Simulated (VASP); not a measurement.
# Ga₇Sb₈: saddle point by the improved dimer method

Ga₇Sb₈, defect, 15 atoms in the cell. PBE, improved dimer method; PAW potentials Sb, Ga_d (PBE set).

Path: a Ga atom hops into a neighbouring Ga vacancy; Atoms free in the vibrations (from 0): 2, 3, 5, 7, 8.

## Input

INCAR.step1:
```
PREC = Accurate ; ENCUT = 300
EDIFF = 1E-7 ; ISMEAR = 0
SIGMA = 0.05 ; LREAL = F
LASPH = T ; NELM = 100
ALGO = Normal ; LWAVE = F
LCHARG = F ; ISYM = 0
KPAR = 4 ; IBRION = 2
NSW = 100 ; ISIF = 2
EDIFFG = -0.005 ; POTIM = 0.5
```

INCAR.step2, as INCAR.step1 but for:
```
- EDIFF = 1E-7
- EDIFFG = -0.005
+ EDIFF = 1E-6
+ EDIFFG = -0.02
```

INCAR.step3, as INCAR.step2 but for:
```
- IBRION = 2
- NSW = 100
- ISIF = 2
- POTIM = 0.5
+ IBRION = 44
+ NSW = 300
```

INCAR.step4, as INCAR.step3 but for:
```
- EDIFF = 1E-6
- IBRION = 44
- NSW = 300
- EDIFFG = -0.02
+ EDIFF = 1E-7
+ IBRION = 5
+ NFREE = 2
+ POTIM = 0.015
+ NSW = 1
```

KPOINTS:
```
k-points
0
Gamma
  2 2 2
```

POSCAR.step1:
```
Ga7Sb8
1.0
    0.0000000000      6.1180000000      6.1180000000
    6.1180000000      0.0000000000      6.1180000000
    6.1180000000      6.1180000000      0.0000000000
Sb Ga
8 7
Direct
    0.3750000000      0.3750000000      0.3750000000
    0.3750000000      0.3750000000      0.8750000000
    0.3750000000      0.8750000000      0.3750000000
    0.3750000000      0.8750000000      0.8750000000
    0.8750000000      0.3750000000      0.3750000000
    0.8750000000      0.3750000000      0.8750000000
    0.8750000000      0.8750000000      0.3750000000
    0.8750000000      0.8750000000      0.8750000000
    0.0000000000      0.0000000000      0.5000000000
    0.0000000000      0.5000000000      0.0000000000
    0.0000000000      0.5000000000      0.5000000000
    0.5000000000      0.0000000000      0.0000000000
    0.5000000000      0.0000000000      0.5000000000
    0.5000000000      0.5000000000      0.0000000000
    0.5000000000      0.5000000000      0.5000000000
```

POSCAR.step2:
```
Ga7Sb8
1.0
    0.0000000000      6.1180000000      6.1180000000
    6.1180000000      0.0000000000      6.1180000000
    6.1180000000      6.1180000000      0.0000000000
Sb Ga
8 7
Direct
    0.3750000000      0.3750000000      0.3750000000
    0.3750000000      0.3750000000      0.8750000000
    0.3750000000      0.8750000000      0.3750000000
    0.3750000000      0.8750000000      0.8750000000
    0.8750000000      0.3750000000      0.3750000000
    0.8750000000      0.3750000000      0.8750000000
    0.8750000000      0.8750000000      0.3750000000
    0.8750000000      0.8750000000      0.8750000000
    0.0000000000      0.0000000000      0.0000000000
    0.0000000000      0.5000000000      0.0000000000
    0.0000000000      0.5000000000      0.5000000000
    0.5000000000      0.0000000000      0.0000000000
    0.5000000000      0.0000000000      0.5000000000
    0.5000000000      0.5000000000      0.0000000000
    0.5000000000      0.5000000000      0.5000000000
```

POSCAR.step3:
```
Ga7Sb8                                  
1.0
    0.0000000000      6.1180000000      6.1180000000
    6.1180000000      0.0000000000      6.1180000000
    6.1180000000      6.1180000000      0.0000000000
Sb Ga
8 7
Direct
    0.3691497471      0.3841690838      0.3558600188
    0.3739387691      0.3741398694      0.8575533968
    0.3680336579      0.8737069789      0.3553846321
    0.3609331206      0.8825255434      0.8707518823
    0.8756902619      0.3654578677      0.3577833354
    0.8790796107      0.3647809385      0.8649258260
    0.8820591582      0.8858422364      0.3516556855
    0.8381140180      0.8413714908      0.8963724077
    1.0367880137      1.0328174407      0.6990158005
    0.9999752106      0.4992428885      0.9827151979
    0.9981460497      0.5097060236      0.4775984617
    0.4979408433      1.0001696206      0.9852055098
    0.5139270094      0.9878671927      0.4795998710
    0.5057855983      0.4999225437      0.9781955565
    0.5004754976      0.5030395781      0.4790518080

   -0.0455184056     -0.0455190780     -0.0000443152
   -0.0511485986     -0.0511499667     -0.0000460879
   -0.0245362395     -0.0721328718     -0.0265694966
   -0.0719981681     -0.0246667757      0.0265274587
   -0.0721348826     -0.0245366702     -0.0265690060
   -0.0246681367     -0.0719985500      0.0265270676
    0.0019465035      0.0019466051      0.0000873124
   -0.0986150802     -0.0986152068      0.0000872521
    0.6766778993      0.6766782769      0.0000272635
   -0.0368092319     -0.0367871955      0.0000032587
   -0.0598859260     -0.0598570602     -0.0000034426
   -0.0367850717     -0.0368101715      0.0000031142
   -0.0598556037     -0.0598836891     -0.0000030952
   -0.0483383558     -0.0483379965     -0.0115497971
   -0.0483307025     -0.0483296499      0.0115225133
```

POSCAR.step4:
```
Ga7Sb8
1.0
    0.0000000000      6.1180000000      6.1180000000
    6.1180000000      0.0000000000      6.1180000000
    6.1180000000      6.1180000000      0.0000000000
Sb Ga
8 7
Selective dynamics
Direct
    0.3845390460      0.3848045352      0.3481891149  F F F
    0.3621444547      0.3623894381      0.8690854188  F F F
    0.3501743790      0.8846326032      0.3938941493  T T T
    0.3553601714      0.8814456161      0.8344842924  T T T
    0.8843178316      0.3507187247      0.3935156511  F F F
    0.8811067614      0.3557133377      0.8341938024  T T T
    0.9277711896      0.9280346960      0.3060552872  F F F
    0.8201158164      0.8203875095      0.9117130450  T T T
    0.0414553555      0.0418111389      0.7019137856  T T T
    0.9874877790      0.4490476614      0.0139337200  F F F
    0.0019825790      0.5526182550      0.4544027942  F F F
    0.4487839381      0.9877319714      0.0142774939  F F F
    0.5522993128      0.0022492704      0.4545684786  F F F
    0.5009016268      0.5012830273      0.9694436895  F F F
    0.5015963247      0.5018915119      0.4919986672  F F F
```

POSCAR.step5:
```
Ga7Sb8
1.0
    0.0000000000      6.1180000000      6.1180000000
    6.1180000000      0.0000000000      6.1180000000
    6.1180000000      6.1180000000      0.0000000000
Sb Ga
8 7
Selective dynamics
Direct
    0.3745224665      0.3745223294      0.3745225794  F F F
    0.3745231106      0.3745221763      0.8764324559  F F F
    0.3745224027      0.8764328597      0.3745222790  T T T
    0.3490383067      0.8836534815      0.8836534679  T T T
    0.8764323319      0.3745224571      0.3745229324  F F F
    0.8836534655      0.3490387630      0.8836534185  T T T
    0.8836533550      0.8836537526      0.3490384077  F F F
    0.8836537138      0.8836530790      0.8836537533  T T T
    0.9960190983      0.9960192597      0.5039800004  T T T
    0.9960189985      0.5039801086      0.9960188898  F F F
    0.9960186257      0.5039828462      0.5039825628  F F F
    0.5039809275      0.9960182318      0.9960181633  F F F
    0.5039820831      0.9960191536      0.5039821516  F F F
    0.5039820515      0.5039820847      0.9960194199  F F F
    0.4999990629      0.4999994166      0.4999995181  F F F
```

Commands (each step's output is kept before the next begins):
```
cat potpaw_PBE.64/Sb/POTCAR potpaw_PBE.64/Ga_d/POTCAR > POTCAR
cp INCAR.step1 INCAR
cp POSCAR.step1 POSCAR
mpirun -np 8 vasp_std > vasp.out
cp INCAR.step2 INCAR
cp POSCAR.step2 POSCAR
mpirun -np 8 vasp_std > vasp.out
# the block under the positions in POSCAR is the starting axis: the straight line between the two relaxed ends
cp INCAR.step3 INCAR
cp POSCAR.step3 POSCAR
mpirun -np 8 vasp_std > vasp.out
# POSCAR: the saddle point
cp INCAR.step4 INCAR
cp POSCAR.step4 POSCAR
mpirun -np 8 vasp_std > vasp.out
# POSCAR: the relaxed minimum
cp POSCAR.step5 POSCAR
mpirun -np 8 vasp_std > vasp.out
```

## Result

- Barrier (eV): 1.018
- Barrier with zero-point energies (eV): 1.004
- Imaginary frequency (cm⁻¹): 28
- Imaginary modes at the saddle: 1
- Attempt frequency (THz): 9.5
- Force evaluations of the dimer: 85
- Largest force left (eV/Å): 0.0148

Vibrations (cm⁻¹; a negative value is imaginary):

| Mode | Minimum | Saddle |
|---|---|---|
| 1 | 190 | 179 |
| 2 | 181 | 140 |
| 3 | 156 | 131 |
| 4 | 137 | 129 |
| 5 | 136 | 122 |
| 6 | 124 | 119 |
| 7 | 121 | 115 |
| 8 | 120 | 108 |
| 9 | 109 | 102 |
| 10 | 90 | 97 |
| 11 | 84 | 86 |
| 12 | 83 | 72 |
| 13 | 77 | 64 |
| 14 | 74 | 38 |
| 15 | 51 | -28 |

Harmonic rate, classical:

| Temperature (K) | Jumps per second |
|---|---|
| 300 | 7.5e-05 |
| 600 | 2.7e+04 |
| 900 | 1.9e+07 |

The cell is SbGa (16 atoms) with one Ga atom missing.

Limits: the cell holds 15 atoms, so the vacancy or interstitial meets its own images and the barrier isn't that of a lone defect; the attempt frequency counts five atoms alone, the hopping one and four around it, while all others are held.

VASP 6.6.1 took 1352 s on 8 cores (AMD EPYC 9R45 (Zen 5)), a shared host.
